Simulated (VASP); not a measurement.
Here is a VASP 6.6.1 calculation.

The input INCAR:

```
SYSTEM = KCl
PREC = Accurate ; ENCUT = 500
EDIFF = 1E-6 ; ISMEAR = 0
SIGMA = 0.05 ; LREAL = .FALSE.
LASPH = .TRUE. ; NELM = 120
ALGO = Normal ; ISIF = 2
LWAVE = .FALSE. ; LCHARG = .FALSE.
GGA = PE ; NBANDS = 15
GGA_COMPAT = .FALSE.
```

KPOINTS

```
regular mesh
0
G
  15 15 15
  0 0 0
```

The input POSCAR:

```
KCl
1.0
    0.0000000000      3.1907444516      3.1907444516
    3.1907444516      0.0000000000      3.1907444516
    3.1907444516      3.1907444516      0.0000000000
K Cl
1 1
Direct
    0.0000000000      0.0000000000      0.0000000000
    0.5000000000      0.5000000000      0.5000000000
```

Potentials or basis: VASP PAW PBE potentials, release 64 (K_sv, Cl).

Launch:

```console
$ cat potpaw_PBE.64/K_sv/POTCAR potpaw_PBE.64/Cl/POTCAR > POTCAR
$ mpirun -np 1 vasp_std > vasp.out
```

(1) Estimate the band gap on the k mesh.

(2) Predict the pressure.

Answers

(1) 5.04 eV.

(2) 0.0 GPa.

Caveat: an odd mesh through Γ misses points on the zone boundary, where band edges can lie.

**What was measured.**

A printed reference work, monograph reports, for a bulk crystal of KCl: band gap 8.68 eV.

Against the measured gap of KCl, 8.68 eV (a printed reference work, monograph), the calculated 5.04 eV is off by -3.64 eV. The value is that of PBE on a finite k mesh, which can miss the band edges, without temperature or zero-point motion. Semilocal functionals fall short of measured gaps as a rule.

The PBE single point behind this (2 atoms in its input) took 92 s of wall time on one MPI rank of Intel Xeon 8481C. The host was shared with other jobs.
